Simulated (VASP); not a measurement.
**CsCl in VASP: one cell, several levels of theory**

CsCl (rocksalt), under -0.5 % biaxial strain in the (111) plane, free along [111] is computed at one geometry. Runs: PBE, r2SCAN. The results are then set beside those of the unnamed code for the same cell. This is a trial cell built on a prototype, not taken from a measured structure, and it needn't be the compound's ground state.

The runs shown are made with VASP 6.6.1. PAW datasets, plane waves. (Calculated; spin-unpolarised; the phase may be known or hypothetical.)

## 1. The cell

The cell comes from an earlier relaxation with r2SCAN in another program, then strained, with the atoms relaxed again.

It is trigonal, R-3m (No. 166); a = 4.928 Å, c = 12.219 Å in the conventional setting, 42.84 Å³ an atom. Near Cs stand 6 Cl at 3.50 Å; near Cl stand 6 Cs at 3.50 Å.

The structure in full:

```cif
data_structure
_symmetry_space_group_name_H-M 'R-3m:H'
_symmetry_Int_Tables_number 166
_cell_length_a 4.9282
_cell_length_b 4.9282
_cell_length_c 12.2193
_cell_angle_alpha 90.000
_cell_angle_beta 90.000
_cell_angle_gamma 120.000
_cell_volume 257.01
loop_
_atom_site_label
_atom_site_type_symbol
_atom_site_symmetry_multiplicity
_atom_site_Wyckoff_symbol
_atom_site_fract_x
_atom_site_fract_y
_atom_site_fract_z
_atom_site_occupancy
Cs1 Cs 3 a 0.00000 0.00000 0.00000 1
Cl1 Cl 3 b 0.66667 0.33333 0.83333 1
```

## 2. PBE

Contents of INCAR:

```
ENCUT = 520.000000
SIGMA = 0.020000
EDIFF = 1.00e-07
GGA = PE
PREC = Accurate
IBRION = -1
ISIF = 2
ISMEAR = -1
NBANDS = 15
NELM = 120
NSW = 0
LASPH = .TRUE.
LCHARG = .FALSE.
LWAVE = .FALSE.
LREAL = .FALSE.
```

Contents of KPOINTS:

```
KPOINTS created by Atomic Simulation Environment
0
Gamma
6 6 6
0 0 0
```

Contents of KPOINTS_OPT:

```
special points
7
Reciprocal
0.0000000000 0.0000000000 0.0000000000 1
0.5000000000 0.0000000000 0.5000000000 1
0.6250000000 0.2500000000 0.6250000000 1
0.3750000000 0.3750000000 0.7500000000 1
0.5000000000 0.5000000000 0.5000000000 1
0.5000000000 0.2500000000 0.7500000000 1
0.0000000000 0.5000000000 0.5000000000 1
```

Contents of POSCAR:

```
Cs Cl
 1.0000000000000000
     0.0284157398000000    3.5131940610000001    3.5131940610000001
     3.5131940610000001    0.0284157398000000    3.5131940610000001
     3.5131940610000001    3.5131940610000001    0.0284157398000000
 Cs  Cl
   1   1
Cartesian
  0.0000000000000000  0.0000000000000000  0.0000000000000000
  3.5274019309000018  3.5274019309000018  3.5274019309000018
```

The run uses the recommended PBE PAW datasets (16 valence electrons a neutral cell).

On the command line:

```
$ mpirun -np 1 vasp_std
```

Printed to the terminal (iteration lines stand in OSZICAR):

```text
POSCAR found type information on POSCAR CsCl
 POSCAR found :  2 types and       2 ions
 LDA part: xc-table for (Slater+PW92), standard interpolation
 POSCAR, INCAR and KPOINTS ok, starting setup
 FFT: planning ... GRIDC
 FFT: planning ... GRID_SOFT
 FFT: planning ... GRID
 WAVECAR not read
 entering main loop
 Start KPOINTS_OPT (optional k-point list driver)
k-point batch [1-7\7]
```

OSZICAR:

```text
N       E                     dE             d eps       ncg     rms          rms(c)
DAV:   1     0.942781828191E+02    0.94278E+02   -0.64785E+03   960   0.892E+02
DAV:   2     0.937941979202E+00   -0.93340E+02   -0.85006E+02  1495   0.157E+02
DAV:   3    -0.699276738329E+01   -0.79307E+01   -0.78959E+01  1212   0.503E+01
DAV:   4    -0.707508373490E+01   -0.82316E-01   -0.82304E-01  1170   0.631E+00
DAV:   5    -0.707618415376E+01   -0.11004E-02   -0.11004E-02  1310   0.741E-01    0.248E+00
DAV:   6    -0.664553914085E+01    0.43065E+00   -0.58969E-01  1170   0.388E+00    0.179E+00
DAV:   7    -0.661410081322E+01    0.31438E-01   -0.17519E-01  1254   0.202E+00    0.117E+00
DAV:   8    -0.662975768324E+01   -0.15657E-01   -0.18992E-02  1023   0.885E-01    0.209E-01
DAV:   9    -0.663145406058E+01   -0.16964E-02   -0.40357E-03  1177   0.322E-01    0.131E-01
DAV:  10    -0.663238967343E+01   -0.93561E-03   -0.78248E-04   960   0.182E-01    0.288E-02
DAV:  11    -0.663242635507E+01   -0.36682E-04   -0.54477E-05  1219   0.465E-02    0.994E-03
DAV:  12    -0.663243585342E+01   -0.94983E-05   -0.15445E-05  1009   0.265E-02    0.254E-03
DAV:  13    -0.663243602783E+01   -0.17441E-06   -0.21981E-07  1281   0.309E-03    0.190E-03
DAV:  14    -0.663243613279E+01   -0.10496E-06   -0.23649E-07  1015   0.302E-03    0.247E-04
DAV:  15    -0.663243609629E+01    0.36498E-07   -0.80714E-09   816   0.665E-04
   1 F= -.66324361E+01 E0= -.66324361E+01  d E =-.387925E-11
       N       E                     dE             ncg
DAV:   1     0.465649958987E+03   -0.30813E+04      210
DAV:   2    -0.163724439668E+03   -0.62937E+03      313
DAV:   3    -0.220898949737E+03   -0.57175E+02      280
DAV:   4    -0.221595216830E+03   -0.69627E+00      224
DAV:   5    -0.221603550998E+03   -0.83342E-02      287
DAV:   6    -0.221603719475E+03   -0.16848E-03      245
DAV:   7    -0.221603723454E+03   -0.39784E-05      280
DAV:   8    -0.221603723552E+03   -0.98341E-07      229
```

The lines after F= are the extra pass for the points of KPOINTS_OPT, at fixed density; their E is not a total energy.

From OUTCAR:

```text
k-points           NKPTS =     32   k-points in BZ     NKDIM =     32   number of bands    NBANDS=     15

   NELECT =      16.0000    total number of electrons

   dimension x,y,z NGX =    40 NGY =   40 NGZ =   40
   dimension x,y,z NGXF=    80 NGYF=   80 NGZF=   80

  energy-cutoff  :      520.00
  volume of cell :       85.67
      direct lattice vectors                 reciprocal lattice vectors
     0.028415740  3.513194061  3.513194061    -0.144059071  0.142903228  0.142903228
     3.513194061  0.028415740  3.513194061     0.142903228 -0.144059071  0.142903228
     3.513194061  3.513194061  0.028415740     0.142903228  0.142903228 -0.144059071

 k-points in reciprocal lattice and weights: KPOINTS created by Atomic Simulation Env
   0.00000000  0.00000000  0.00000000       0.005
   0.16666667 -0.00000000 -0.00000000       0.028
   0.33333333 -0.00000000 -0.00000000       0.028
   0.50000000 -0.00000000 -0.00000000       0.014
   0.16666667  0.16666667 -0.00000000       0.028
   0.33333333  0.16666667 -0.00000000       0.056
   0.50000000  0.16666667  0.00000000       0.056
  -0.33333333  0.16666667 -0.00000000       0.056
[... 24 more k-points ...]

 E-fermi :  -1.0627

 k-point     1 :       0.0000    0.0000    0.0000
  band No.  band energies     occupation
      1     -20.4962      2.00000
      2     -13.4405      2.00000
      3      -7.2162      2.00000
      4      -7.2110      2.00000
      5      -7.2110      2.00000
      6      -1.5763      2.00000
      7      -1.5688      2.00000
      8      -1.5688      2.00000
      9       3.3713      0.00000
     10       5.4216      0.00000
     11       5.5057      0.00000
     12       5.5057      0.00000
     13       6.3942      0.00000
     14       6.3942      0.00000
     15       9.2869      0.00000

 k-point     2 :       0.1667   -0.0000   -0.0000
  band No.  band energies     occupation
      1     -20.4876      2.00000
      2     -13.4553      2.00000
      3      -7.2412      2.00000
      4      -7.2180      2.00000
      5      -7.2152      2.00000
      6      -1.7548      2.00000
      7      -1.6706      2.00000
      8      -1.6611      2.00000
      9       3.9448      0.00000
     10       5.3804      0.00000
     11       5.7349      0.00000
     12       5.8138      0.00000
     13       6.7825      0.00000
     14       6.7840      0.00000
     15      10.2069      0.00000

 k-point     3 :       0.3333   -0.0000   -0.0000
  band No.  band energies     occupation
      1     -20.4703      2.00000
      2     -13.4850      2.00000
      3      -7.3004      2.00000
      4      -7.2232      2.00000
      5      -7.2223      2.00000
      6      -2.0650      2.00000
      7      -1.8495      2.00000
      8      -1.8345      2.00000
      9       5.1003      0.00000
     10       5.5766      0.00000
     11       6.5318      0.00000
     12       6.6201      0.00000
     13       7.7806      0.00000
     14       7.7922      0.00000
     15      10.4263      0.00000

 k-point     4 :       0.5000   -0.0000   -0.0000
  band No.  band energies     occupation
      1     -20.4615      2.00000
      2     -13.4999      2.00000
      3      -7.3299      2.00000
      4      -7.2271      2.00000
      5      -7.2243      2.00000
      6      -2.1996      2.00000
      7      -1.9340      2.00000
      8      -1.9164      2.00000
      9       5.4113      0.00000
     10       6.2685      0.00000
     11       7.1325      0.00000
     12       7.2217      0.00000
     13       8.9880      0.00000
     14       9.0092      0.00000
     15       9.3301      0.00000

 k-point     5 :       0.1667    0.1667   -0.0000
  band No.  band energies     occupation
      1     -20.4851      2.00000
      2     -13.4559      2.00000
      3      -7.2565      2.00000
      4      -7.2521      2.00000
      5      -7.2128      2.00000
      6      -1.9022      2.00000
      7      -1.5823      2.00000
      8      -1.5774      2.00000
      9       4.0103      0.00000
     10       4.9364      0.00000
     11       6.0819      0.00000
     12       6.1349      0.00000
     13       6.5980      0.00000
     14       7.1600      0.00000
     15      10.4497      0.00000

[... the tables of k-points 6 to 32 left out ...]

  Total        0.2459540      0.2459540      0.2459540     -0.0165489     -0.0165489     -0.0165489
  in kB        4.5996970      4.5996970      4.5996970     -0.3094893     -0.3094893     -0.3094893
  external PRESSURE =       4.5996970 kB  Pullay stress =       0.0000000 kB

 POSITION                                       TOTAL-FORCE (eV/Angst)
 -----------------------------------------------------------------------------------
      0.00000      0.00000      0.00000         0.000000      0.000000      0.000000
      3.52740      3.52740      3.52740        -0.000000     -0.000000     -0.000000
 -----------------------------------------------------------------------------------
    total drift:                                0.000000     -0.000000      0.000000

  FREE ENERGIE OF THE ION-ELECTRON SYSTEM (eV)
  ---------------------------------------------------
  free  energy   TOTEN  =        -6.6324360963 eV

  energy  without entropy=       -6.6324360963  energy(sigma->0) =       -6.63243610
```

Hardware: 1 MPI rank of Intel Xeon Platinum 8488C, shared host.

The levels at the points of KPOINTS_OPT are read from vasprun.xml.

Levels at the named points, in eV from the top of band v (v: the last filled band by count, c: the next):

| point | v−1 | v | c | c+1 |
| --- | --- | --- | --- | --- |
| Γ | -0.02 | -0.02 | 4.92 | 6.97 |
| X | 0.00 | 0.00 | 5.50 | 7.35 |
| U | -0.17 | -0.03 | 6.19 | 7.96 |
| K | -0.17 | -0.03 | 6.19 | 7.96 |
| L | -0.36 | -0.36 | 6.93 | 7.80 |
| W | -0.03 | -0.03 | 6.87 | 6.89 |

Gap with PBE: 4.92 eV, valence top at X, conduction bottom at Γ. Least direct gap: 4.94 eV. The pressure is 0.46 GPa; the forces vanish within 0.01 eV/Å.

## 3. Single point with r2SCAN

Contents of INCAR:

```
ENCUT = 520.000000
SIGMA = 0.010000
EDIFF = 1.00e-07
ALGO = Normal
METAGGA = R2SCAN
PREC = Accurate
IBRION = -1
ISIF = 2
ISMEAR = 0
NBANDS = 15
NELM = 120
NSW = 0
LASPH = .TRUE.
LCHARG = .FALSE.
LWAVE = .FALSE.
LREAL = .FALSE.
```

KPOINTS is that of step 2.

KPOINTS_OPT is that of step 2.

POSCAR is that of step 2.

On the command line:

```
$ mpirun -np 1 vasp_std
```

Printed to the terminal (iteration lines stand in OSZICAR):

```text
POSCAR found type information on POSCAR CsCl
 POSCAR found :  2 types and       2 ions
 -----------------------------------------------------------------------------
|                                                                             |
|                                                                             |
|     You enforced a specific xc type in the INCAR file but a different       |
|     I HOPE YOU KNOW WHAT YOU ARE DOING!                                     |
|                                                                             |
 -----------------------------------------------------------------------------

 LDA part: xc-table for (None), standard interpolation
 POSCAR, INCAR and KPOINTS ok, starting setup
 FFT: planning ... GRIDC
 FFT: planning ... GRID_SOFT
 FFT: planning ... GRID
 WAVECAR not read
 entering main loop
 Start KPOINTS_OPT (optional k-point list driver)
k-point batch [1-7\7]
```

OSZICAR:

```text
N       E                     dE             d eps       ncg     rms          rms(c)
DAV:   1     0.630774972301E+02    0.63077E+02   -0.66313E+03   960   0.913E+02
DAV:   2    -0.315328046013E+02   -0.94610E+02   -0.86116E+02  1487   0.161E+02
DAV:   3    -0.396026266095E+02   -0.80698E+01   -0.80336E+01  1212   0.515E+01
DAV:   4    -0.396854802260E+02   -0.82854E-01   -0.82841E-01  1184   0.634E+00
DAV:   5    -0.396865543239E+02   -0.10741E-02   -0.10741E-02  1317   0.736E-01    0.246E+00
DAV:   6    -0.355578080185E+02    0.41287E+01   -0.80052E-01  1156   0.659E+00    0.231E+00
DAV:   7    -0.354982042100E+02    0.59604E-01   -0.39102E-01  1268   0.324E+00    0.154E+00
DAV:   8    -0.355158797950E+02   -0.17676E-01   -0.53604E-02  1184   0.145E+00    0.388E-01
DAV:   9    -0.355164770456E+02   -0.59725E-03   -0.16961E-02  1149   0.827E-01    0.217E-01
DAV:  10    -0.355180964461E+02   -0.16194E-02   -0.47989E-03  1079   0.368E-01    0.113E-01
DAV:  11    -0.355179609336E+02    0.13551E-03   -0.10200E-03  1142   0.196E-01    0.193E-02
DAV:  12    -0.355179683739E+02   -0.74403E-05   -0.48297E-05  1170   0.495E-02    0.755E-03
DAV:  13    -0.355179682722E+02    0.10173E-06   -0.56790E-06  1156   0.163E-02    0.248E-03
DAV:  14    -0.355179679950E+02    0.27715E-06   -0.28479E-07  1202   0.435E-03    0.131E-03
DAV:  15    -0.355179679483E+02    0.46683E-07   -0.75414E-08   900   0.160E-03
   1 F= -.35517968E+02 E0= -.35517968E+02  d E =-.419794E-33
       N       E                     dE             ncg
DAV:   1     0.433616051450E+03   -0.31134E+04      210
DAV:   2    -0.223660891950E+03   -0.65728E+03      313
DAV:   3    -0.282400102508E+03   -0.58739E+02      287
DAV:   4    -0.283075330734E+03   -0.67523E+00      224
DAV:   5    -0.283082619859E+03   -0.72891E-02      287
DAV:   6    -0.283082756248E+03   -0.13639E-03      259
DAV:   7    -0.283082759236E+03   -0.29877E-05      280
DAV:   8    -0.283082759301E+03   -0.64813E-07      205
```

From OUTCAR:

```text
k-points           NKPTS =     32   k-points in BZ     NKDIM =     32   number of bands    NBANDS=     15

   NELECT =      16.0000    total number of electrons

   dimension x,y,z NGX =    40 NGY =   40 NGZ =   40
   dimension x,y,z NGXF=    80 NGYF=   80 NGZF=   80

  energy-cutoff  :      520.00
  volume of cell :       85.67
      direct lattice vectors                 reciprocal lattice vectors
     0.028415740  3.513194061  3.513194061    -0.144059071  0.142903228  0.142903228
     3.513194061  0.028415740  3.513194061     0.142903228 -0.144059071  0.142903228
     3.513194061  3.513194061  0.028415740     0.142903228  0.142903228 -0.144059071

 k-points in reciprocal lattice and weights: KPOINTS created by Atomic Simulation Env
   0.00000000  0.00000000  0.00000000       0.005
   0.16666667 -0.00000000 -0.00000000       0.028
   0.33333333 -0.00000000 -0.00000000       0.028
   0.50000000 -0.00000000 -0.00000000       0.014
   0.16666667  0.16666667 -0.00000000       0.028
   0.33333333  0.16666667 -0.00000000       0.056
   0.50000000  0.16666667  0.00000000       0.056
  -0.33333333  0.16666667 -0.00000000       0.056
[... 24 more k-points ...]

 E-fermi :  -1.8483

 k-point     1 :       0.0000    0.0000    0.0000
  band No.  band energies     occupation
      1     -21.3569      2.00000
      2     -14.3700      2.00000
      3      -7.7029      2.00000
      4      -7.6985      2.00000
      5      -7.6985      2.00000
      6      -1.9603      2.00000
      7      -1.9531      2.00000
      8      -1.9531      2.00000
      9       3.5470      0.00000
     10       5.5854      0.00000
     11       5.6752      0.00000
     12       5.6752      0.00000
     13       6.7385      0.00000
     14       6.7385      0.00000
     15       9.1450      0.00000

 k-point     2 :       0.1667   -0.0000   -0.0000
  band No.  band energies     occupation
      1     -21.3475      2.00000
      2     -14.3858      2.00000
      3      -7.7274      2.00000
      4      -7.7042      2.00000
      5      -7.7021      2.00000
      6      -2.1312      2.00000
      7      -2.0524      2.00000
      8      -2.0432      2.00000
      9       4.1169      0.00000
     10       5.4937      0.00000
     11       5.9106      0.00000
     12       5.9948      0.00000
     13       7.1361      0.00000
     14       7.1382      0.00000
     15      10.1480      0.00000

 k-point     3 :       0.3333   -0.0000   -0.0000
  band No.  band energies     occupation
      1     -21.3286      2.00000
      2     -14.4175      2.00000
      3      -7.7845      2.00000
      4      -7.7091      2.00000
      5      -7.7074      2.00000
      6      -2.4339      2.00000
      7      -2.2280      2.00000
      8      -2.2134      2.00000
      9       5.2252      0.00000
     10       5.6633      0.00000
     11       6.7433      0.00000
     12       6.8374      0.00000
     13       8.1549      0.00000
     14       8.1684      0.00000
     15      10.7663      0.00000

 k-point     4 :       0.5000   -0.0000   -0.0000
  band No.  band energies     occupation
      1     -21.3191      2.00000
      2     -14.4334      2.00000
      3      -7.8130      2.00000
      4      -7.7125      2.00000
      5      -7.7088      2.00000
      6      -2.5669      2.00000
      7      -2.3114      2.00000
      8      -2.2943      2.00000
      9       5.4922      0.00000
     10       6.3158      0.00000
     11       7.3848      0.00000
     12       7.4808      0.00000
     13       9.4106      0.00000
     14       9.4310      0.00000
     15       9.6185      0.00000

 k-point     5 :       0.1667    0.1667   -0.0000
  band No.  band energies     occupation
      1     -21.3448      2.00000
      2     -14.3866      2.00000
      3      -7.7440      2.00000
      4      -7.7399      2.00000
      5      -7.6975      2.00000
      6      -2.2778      2.00000
      7      -1.9653      2.00000
      8      -1.9606      2.00000
      9       4.1938      0.00000
     10       5.0312      0.00000
     11       6.2718      0.00000
     12       6.3288      0.00000
     13       6.9534      0.00000
     14       7.5074      0.00000
     15      10.3938      0.00000

[... the tables of k-points 6 to 32 left out ...]

  Total        0.0327977      0.0327977      0.0327977     -0.0139016     -0.0139016     -0.0139016
  in kB        0.6133646      0.6133646      0.6133646     -0.2599806     -0.2599806     -0.2599806
  external PRESSURE =       0.6133646 kB  Pullay stress =       0.0000000 kB

 POSITION                                       TOTAL-FORCE (eV/Angst)
 -----------------------------------------------------------------------------------
      0.00000      0.00000      0.00000         0.000000      0.000000      0.000000
      3.52740      3.52740      3.52740         0.000000      0.000000     -0.000000
 -----------------------------------------------------------------------------------
    total drift:                                0.000000     -0.000000      0.000000

  FREE ENERGIE OF THE ION-ELECTRON SYSTEM (eV)
  ---------------------------------------------------
  free  energy   TOTEN  =       -35.5179679483 eV

  energy  without entropy=      -35.5179679483  energy(sigma->0) =      -35.51796795
```

Hardware: 1 MPI rank of Intel Xeon Platinum 8488C, shared host.

The levels at the points of KPOINTS_OPT are read from vasprun.xml.

Near the gap, in eV above the top of the last filled band v; c is the band after it:

| point | v−1 | v | c | c+1 |
| --- | --- | --- | --- | --- |
| Γ | -0.02 | -0.02 | 5.48 | 7.52 |
| X | 0.00 | 0.00 | 5.90 | 8.11 |
| U | -0.17 | -0.03 | 6.61 | 8.40 |
| K | -0.17 | -0.03 | 6.61 | 8.40 |
| L | -0.36 | -0.36 | 7.39 | 8.23 |
| W | -0.03 | -0.03 | 7.31 | 7.32 |

Gap with r2SCAN: 5.48 eV, valence top at X, conduction bottom at Γ. Least direct gap: 5.50 eV. The pressure is 0.06 GPa; the forces vanish within 0.01 eV/Å.

## 4. Summary

| level | gap (eV) | pressure (GPa) | unnamed code: gap (eV) | unnamed code: pressure (GPa) |
| --- | --- | --- | --- | --- |
| PBE | 4.92 | 0.46 | 4.93 | 0.45 |
| r2SCAN | 5.48 | 0.06 | 5.49 | 0.05 |

What this shows: The gap runs from 4.92 eV (PBE) to 5.48 eV (r2SCAN). Spin-orbit coupling is left out, though the cell holds Cs (Z = 55). The two programs agree on the gap within 0.02 eV, far less than the spread between functionals. Datasets and cutoffs are each program's own.

Wall time of the runs with 2 atoms in the input: PBE single point, 90 s; r2SCAN single point, 5 min. They ran on one MPI rank of Intel Xeon Platinum 8488C. Each time covers all that its run computed. The machines were shared with other jobs, which can slow a run.
